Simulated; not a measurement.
# Al(P,Sb): orderings on the zincblende lattice

Small ordered supercells, each relaxed with r2SCAN in a PAW code; x is the share of Sb. They stand for particular orderings, not for the random alloy. The cells were built from prototypes, so some may not be known phases; spin polarisation is off.

- Al4SbP3 (Amm2, 8 atoms): space group Amm2 (No. 38), orthorhombic; a = 3.994 Å, b = 8.000 Å, c = 11.305 Å in the conventional setting, 22.57 Å³ an atom. Around P lie 4 Al at 2.40–2.44 Å; around P lie 4 Al at 2.36–2.45 Å; around Sb lie 4 Al at 2.56–2.58 Å; around Al lie 4 P at 2.44–2.45 Å; around Al lie 3 P at 2.40 Å and 1 Sb at 2.58 Å; around Al lie 2 P at 2.36 Å and 2 Sb at 2.56 Å.
- Al4SbP3 (Pmm2, 8 atoms): space group Pmm2 (No. 25), orthorhombic; conventional cell a = 3.992 Å, b = 8.000 Å, c = 5.635 Å, 22.49 Å³ an atom. Around P lie 4 Al at 2.40 Å; around Al lie 3 P at 2.36–2.40 Å and 1 Sb at 2.62 Å; around P lie 4 Al at 2.36–2.40 Å; around Al lie 4 P at 2.40 Å; around Sb lie 4 Al at 2.59–2.62 Å; around Al lie 2 P at 2.40 Å and 2 Sb at 2.59 Å.
- Al2SbP (P-4m2, 4 atoms): it is tetragonal, P-4m2 (No. 115); a = 4.114 Å, c = 5.833 Å in the conventional setting, 24.68 Å³ an atom. P is surrounded by 4 Al at 2.43 Å; Al is surrounded by 2 P at 2.43 Å and 2 Sb at 2.62 Å; Sb is surrounded by 4 Al at 2.62 Å.
- Al3Sb2P (P3m1, 6 atoms): space group P3m1 (No. 156), trigonal; conventional cell a = 4.203 Å, c = 10.319 Å, 26.31 Å³ an atom. P is surrounded by 4 Al at 2.38–2.52 Å; Sb is surrounded by 4 Al at 2.61–2.66 Å; Sb is surrounded by 4 Al at 2.62–2.66 Å; Al is surrounded by 3 P at 2.52 Å and 1 Sb at 2.66 Å; Al is surrounded by 4 Sb at 2.61–2.66 Å; Al is surrounded by 1 P at 2.38 Å and 3 Sb at 2.62 Å.
- Al4Sb3P (P-4m2, 8 atoms): it is tetragonal, P-4m2 (No. 115); a = 4.244 Å, c = 11.982 Å in the conventional setting, 26.98 Å³ an atom. P has 4 Al at 2.46 Å; Al has 2 P at 2.46 Å and 2 Sb at 2.64 Å; Sb has 4 Al at 2.64 Å; Al has 4 Sb at 2.64–2.65 Å; Sb has 4 Al at 2.65 Å.
- Al4Sb3P (P-43m, 8 atoms): the symmetry is P-43m (No. 215, cubic); conventional cell a = 5.998 Å, 26.97 Å³ an atom. P is surrounded by 4 Al at 2.45 Å; Al is surrounded by 1 P at 2.45 Å and 3 Sb at 2.65 Å; Sb is surrounded by 4 Al at 2.65 Å.

d is direct, i indirect.
```csv
cell,x,volume (Å³/atom),"gap, PBE (eV)","gap, r2SCAN (eV)","gap, HSE06 (eV)"
"Al4SbP3 (Amm2, 8 atoms)",0.250,22.57,0.45 i (Γ → T),0.71 i (Γ → T),1.03 i (Γ → T)
"Al4SbP3 (Pmm2, 8 atoms)",0.250,22.49,0.53 i (Y → X),0.80 i (Y → X),1.10 i (Y → X)
"Al2SbP (P-4m2, 4 atoms)",0.500,24.68,0.66 d (Γ),0.97 i (Γ → M),1.26 d (Γ)
"Al3Sb2P (P3m1, 6 atoms)",0.667,26.31,0.36 d (Γ),0.76 d (Γ),0.99 d (Γ)
"Al4Sb3P (P-4m2, 8 atoms)",0.750,26.98,0.84 d (Γ),1.15 d (Γ),1.43 d (Γ)
"Al4Sb3P (P-43m, 8 atoms)",0.750,26.97,0.85 i (Γ → R),1.21 i (Γ → R),1.46 i (Γ → R)
```

**Question.** Which of the orderings at x = 0.250 has the lowest r2SCAN energy?

**Answer.** Al4SbP3 (Pmm2, 8 atoms); above it Al4SbP3 (Amm2, 8 atoms) by 22 meV an atom.

Spin-orbit coupling is left out, which matters wherever the heavy atoms make up the band edges.

The meshes of the hybrids are coarse, so their gaps aren't converged to the digits shown.

Wall time of the runs with 4 to 8 atoms in the input: r2SCAN single point (6 runs), 3.6 to 17 s each on 2 to 4 threads; PBE band structure (6 runs), 2.2 to 15 s each on 2 to 4 threads; PBE relaxation (6 runs), 6.9 to 32 s each on 2 to 4 threads; r2SCAN relaxation (6 runs), 11 to 36 s each on 2 to 4 threads; HSE06 single point (6 runs), 26 to 90 s each on 2 to 4 threads, plus one NVIDIA H100 GPU for 2 of the runs. They ran on 2 to 4 threads of various AMD EPYC, Arm Neoverse and Intel Xeon processors (where recorded), plus one NVIDIA H100 GPU for 2 of the runs. Launch command of the longest: `dft run input.yaml --threads 4 --pin off --max-ram 6451MiB --backend cpu --events-out ev --progress --plain --runs-dir out`. The times give a sense of scale, and aren't a controlled comparison. Some hosts were shared with other jobs. The program was a development build.
